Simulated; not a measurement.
This input for SrSi in the CsCl-type structure was spoiled on purpose:

```yaml
crystal:
  lattice:
    - [3.8090239966, 0.0, 0.0]
    - [0.0, 3.8090239966, 0.0]
    - [0.0, 0.0, 3.8090239966]
  atoms:
    - { symbol: Sr, position: [0.0, 0.0, 0.0] }
    - { symbol: Si, position: [0.5, 0.5, 0.5] }
basis:
  ecutwfc: 420
  ecutrho_ratio: 4
kpoints:
  mp_grid: { grid: [10, 10, 10] }
hamiltonian:
  xc: pbe
scf:
  occupations: { method: fixed }
  max_iter: 80
output:
  forces: true
  stress: true
```

Launched as:
```sh
dft run input.yaml --threads 2 --pin off --max-ram 2662MiB --backend cpu --events-out ev --progress --plain --runs-dir out
```

Problem. What is wrong with it?

Solution. Fixed occupations whatever the gap. Against the sound input: scf.occupations: {"method": "gaussian", "width": 0.05} → {"method": "fixed"} (the cap on iterations is only a precaution).

What the program printed:

SCF trace (energy estimate counted from the last row):
```
iteration   ΔE (eV)  density residual (eV)
        1  -2.4e-03                9.57e-3
        2   1.0e-04                6.17e-4
        3   1.8e-05                1.12e-4
        4  -1.7e-05                4.67e-7
        5     0.000                2.66e-8
        6     0.000               3.56e-10
```

```
SCF 1 converged in 6 iterations: F = -4179.850379 eV  dr2 = 3.56e-10
SCF converged after 6 iterations
Free energy (F): -4179.850379 eV
E sigma→0 (E₀):  -4179.850379 eV
Fermi energy:    8.551803 eV
--- Forces (eV/Å), atoms counted from 1 ---
  atom   1  Sr     0.00000000     0.00000000     0.00000000
  atom   2  Si     0.00000000     0.00000000     0.00000000
--- Stress (GPa, compression-positive) ---
       -0.490763       0.000000       0.000000
        0.000000      -0.490763       0.000000
        0.000000       0.000000      -0.490763
  P = ⅓ Tr σ = -0.4908 GPa (-4.908 kbar)
```

The run converged all the same; its warnings (band overlap at count, metallic iterate, unresolved pair at count) point to the fault. Its energy lies 201 meV/atom from the sound one. It ran for 1.5 s on 2 threads of Arm Neoverse V2 (shared host), peak memory 0.3 GiB. The run before the change (PBE, 420 eV, 10×10×10 mesh) gave:

```tsv
run	P (GPa)	gap on the mesh (eV)	cell moment (μB)	largest force component (eV/Å)
sound	0.0	metal	–	0.000
spoiled	-0.5	metal	–	0.000
```

The start was a prototype's sites filled with these elements. The Crystallography Open Database lists the compound in space group Cmcm, so this is a trial structure.
